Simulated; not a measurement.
**ZrS2 (3R-MoS2 type): gap against strain (epitaxial in the xy plane)**

ZrS2 in the 3R-MoS2-type structure, relaxed with r2SCAN+rVV10, then strained (epitaxial in the xy plane; changes of length per length, axes as in the cell below) with the atoms relaxed again within the symmetry that is left. The symmetry is R3m (No. 160, trigonal); a = 3.565 Å, c = 18.518 Å in the conventional setting, 22.64 Å³ an atom. Zr has 6 S at 2.58–2.59 Å; S has 3 Zr at 2.59 Å; S has 3 Zr at 2.58 Å. No spin polarisation and no zero-point or thermal motion; the cell was built from a prototype and may be hypothetical.

```yaml
crystal:
  lattice:
    - [1.78238, 1.02906, 6.17279]
    - [-1.78238, 1.02906, 6.17279]
    - [0.00000, -2.05812, 6.17279]
  atoms:
    - { symbol: Zr, position: [0.99988, 0.99988, 0.99988] }
    - { symbol: S, position: [0.41789, 0.41789, 0.41789] }
    - { symbol: S, position: [0.24889, 0.24889, 0.24889] }
```

Gaps are the least over each mesh (r2SCAN 8×8×8, HSE06 6×6×6 when unstrained) and the special points, which keep their unstrained names.

```
strain (%)  free normal strain (%)  gap, r2SCAN (eV)  gap, HSE06 (eV)                edges, HSE06
      -1.0                   +0.50             0.508            0.986  Γ → (0.120, 0.120, -0.271)
       0.0                    0.00             0.457            0.943  Γ → (0.224, 0.224, -0.417)
      +1.5                   -0.75             0.356            0.887                       Γ → F
```

Task: Estimate the row for a strain of +4.9 %.

Result:
```
strain (%)  free normal strain (%)  gap, r2SCAN (eV)  gap, HSE06 (eV)              edges, HSE06
      +4.9                   -2.45             0.118            0.673  Γ → (0.286, 1/2, -0.286)
```

Between zero and the nearest strains the slope of the HSE06 gap against strain is -0.043 eV per percent for negative and -0.037 for positive strain.

Where an edge lies off the special points, it is a point of the mesh or the k point where a search put PBE's edge or least direct gap, reused for the other functionals, whose own edges may lie a little apart.

Gaps or overlaps of about a tenth of an eV are at the limit of these meshes: between the points read a gap can be smaller or closed.

Coordinates of k points refer to the reciprocal vectors of the primitive cell of the runs.

Wall time of the runs with 3 atoms in the input: r2SCAN single point (4 runs), 5.9 to 7.1 s each; HSE06 single point (4 runs), 1.9 to 2.1 min each. They ran on 4 threads of Arm Neoverse V1 (where recorded). Launch command of the longest: `dft run input.yaml --threads 4 --pin off --max-ram 3686MiB --backend cpu --events-out ev --progress --plain --runs-dir out`. Each time covers all that its run computed. Some hosts were shared, so the times are rough. The program was a development build.
